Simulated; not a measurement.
## Coordination and ⁴⁹Ti quadrupole coupling in TiO under strain

Cell: an entry of the Crystallography Open Database (COD), relaxed with PBE at fixed cell and then changed (z stretched by 3 %, ions relaxed).

```
Ti O
1.0
     4.67000   -2.07100    0.00000
     4.67000    2.07100    0.00000
    -1.76356    0.00000    5.75058
Ti O
5 5
Direct
  0.00000 0.00000 0.50000
  0.33813 0.33813 0.17423
  0.66187 0.66187 0.82577
  0.35390 0.35390 0.67685
  0.64610 0.64610 0.32315
  0.17397 0.17397 0.35003
  0.82603 0.82603 0.64997
  0.17460 0.17460 0.82986
  0.82540 0.82540 0.17014
  0.50000 0.50000 0.00000
```

Atom numbers follow the list; atoms alike are taken as one site, whose name carries the number of the first.

Method: Kohn–Sham DFT, PBE, plane waves and PAW, scalar-relativistic, collinear spin, 420 eV cutoff, Γ-centred 10×10×7 k-points, Fermi–Dirac smearing 0.05 eV. Start moments as typed (μB): 2 on each Ti, none on the rest.

Q(⁴⁹Ti) = 247.0 mb.

Task: Order the Ti environments from the weakest to the strongest quadrupole coupling.
A. Ti2: 5 O at 2.07–2.18 Å
B. Ti4: 5 O at 2.02–2.18 Å
C. Ti1: 4 O at 2.08–2.17 Å

Result: A (9.31 MHz, η = 0.90), B (25.6 MHz, η = 0.13), C (44.8 MHz, η = 0.64).

With no gap above 0.1 eV, as in a metal, the gradients converge slowly in k; expect changes of a tenth or more on a denser mesh. Semilocal functionals can leave a metal where correlation in the d or f shell opens a gap in the real compound, and that would change the values at and beside Ti. The start moments die out, and the run ends without spin.

Timing: the run behind this (10 atoms in its input) needed 1.9 min (wall time) on 4 threads of Intel Xeon 6975P-C (Granite Rapids), with a peak memory of 2.3 GiB. Command: `dft run input.yaml --threads 4 --pin off --max-ram 8192MiB --backend cpu --events-out ev --progress --plain --runs-dir out`. The host was shared, so the time is rough. The program was a development build.
